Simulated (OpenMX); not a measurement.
# CuS: single point with LDA+U

CuS:

```xyz
2
Lattice="0.0000 2.5971 2.5971 2.5971 0.0000 2.5971 2.5971 2.5971 0.0000" Properties=species:S:1:pos:R:3 pbc="T T T"
Cu    2.5971    2.5971    2.5971
S     0.0000    0.0000    0.0000
```

Measurements of this composition are mostly on another form, of space group No. 194.

```yaml
Program: OpenMX 3.8.5
Task: single point
Functional: LDA
Potentials_or_basis: OpenMX 2013 LDA set, Cu6.0S-s2p2d1, S7.0-s2p2d1, grid cutoff 500 Ry
k_mesh: 7 × 7 × 7
Occupations: fermi-dirac, width 0.05 eV
Spin: collinear spin, random start
Starting_moments: "[-0.13, 0.0] μB"
Hubbard_terms: Cu U = 4.5 eV
Hubbard_projector: full
Start_of_the_occupations: orbital polarisation
Hubbard_shell: Cu d
Mixing_scheme: rmm-diisk
SCF_threshold: 1e-07 Ha
Solver: band
Max_SCF_cycles: 120
```

| Quantity | Value |
| --- | --- |
| Band gap on the k mesh | none (metal or under the smearing width) |
| Net moment | 0.00 μB per cell |
| Mulliken charges | Cu +0.28; S -0.28 e |

Levels at points of the mesh, in eV from the Fermi level:
Spin up:
```csv
k point,band 5,band 6,band 7,band 8,band 9,band 10,band 11,band 12,band 13,band 14
"(0.00, 0.00, 0.00)",-3.79,-3.79,-0.34,-0.34,-0.34,2.85,11.45,11.45,11.45,13.38
```
Spin down:
```
           k point  band 7  band 8  band 9  band 10  band 11  band 12
(0.00, 0.00, 0.00)   -0.34   -0.34   -0.34     2.85    11.45    11.45
```

It took 76 s on 1 thread of Arm Neoverse V2 (shared host), peak memory 0.7 GiB.

Caveat: Mulliken charges move with the basis; U acts on the first radial function of the shell alone, so its value doesn't carry over to other programs; the basis of atomic orbitals isn't converged, which shifts pressures, moduli and gaps. The state reached can hang on the start; a lower one may exist.
